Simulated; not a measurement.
In LaS (rock salt type) the La atom of the primitive cell, with all its periodic images, is moved by 0.02 Å along x.

```
La S
1.0
     0.00000    2.94000    2.94000
     2.94000    0.00000    2.94000
     2.94000    2.94000    0.00000
La S
1 1
Cartesian
  0.0200 0.0000 0.0000
  2.9400 2.9400 2.9400
```

Theory: PBE, plane waves, PAW datasets (generated soft set 1).

Cutoff 420 eV; k-mesh 8×8×8 Γ-centred; Fermi–Dirac smearing of 0.1 eV; no spin polarisation; no spin–orbit coupling.

What force results, and what does it mean for the zone-centre vibration?

The force on it along the displacement is -0.1215 eV/Å, a force constant of 6.08 eV/Å². With the reduced mass of 26.05 u the zone-centre optical mode lies at 252 cm⁻¹ (7.55 THz) in this finite-step estimate.

```csv
atom,Fx (eV/Å),Fy (eV/Å),Fz (eV/Å)
La1,-0.1215,0.0000,0.0000
S2,0.1215,0.0000,0.0000
```

The k-mesh is modest, so these values aren't fully converged in k.
